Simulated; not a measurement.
Method: DFT PBE, scalar-relativistic, plane waves, PAW. All cells share a 420 eV cutoff and Γ-centred k meshes spaced about 0.3 Å⁻¹ or finer (0.25 for metals, 2π included). No spin polarisation.

Formation energies are uncorrected and refer to the elements' standard structures at the same level.

All energies are static (0 K, no zero-point motion). Kohn–Sham gaps at this level usually fall short of measured ones. The reference forms of S and Se are held partly by dispersion forces, which this level lacks.

The competitors are the elements and 20 reference phases of this chemical system (from databases or known types, among them Cd2S, Cd2SeS, CdS, CdS2, CdSe, CdSe2, Zn2SeS, Zn3Cd), relaxed at the same level; other known phases may be missing.

Task: Suggest a crystal containing Zn, Cd, Se and S that lies within 0.1 eV/atom of the hull of database phases or under it, with a gap near 0.7 eV.

Result: ZnCd3Se3S, space group R3m (No. 160), at -0.651 eV/atom against the elements, with a gap of 0.70 eV on its mesh. Zn is surrounded by 1 S at 2.39 Å and 3 Se at 2.50 Å; Cd has 1 S at 2.59 Å and 3 Se at 2.66–2.67 Å; Se is surrounded by 1 Zn at 2.50 Å and 3 Cd at 2.66–2.67 Å; S has 1 Zn at 2.39 Å and 3 Cd at 2.59 Å.

```
CELL_PARAMETERS angstrom
4.25565 2.45700 3.45863
-4.25565 2.45700 3.45863
0.00000 -4.91400 3.45863
ATOMIC_POSITIONS crystal
Zn 0.99192 0.99192 0.99192
Cd 0.50646 0.99604 0.50646
Cd 0.99604 0.50646 0.50646
Cd 0.50646 0.50646 0.99604
Se 0.23749 0.76242 0.23749
Se 0.76242 0.23749 0.23749
Se 0.23749 0.23749 0.76242
S 0.76173 0.76173 0.76173
```

The lowest competing mixture:

```json
{"phase": "CdSe", "space group": "F-43m (No. 216)", "source": "Materials Project", "share of atoms": "0.7500", "ΔE_f (eV/atom)": "-0.633"}
{"phase": "ZnS", "space group": "F-43m (No. 216)", "source": "COD", "share of atoms": "0.2500", "ΔE_f (eV/atom)": "-0.822"}
```

The candidate lies 29 meV/atom above it. That margin is within the range where metastable phases are often made. Phonons aren't part of this comparison. Other answers may fit too; this one was computed.
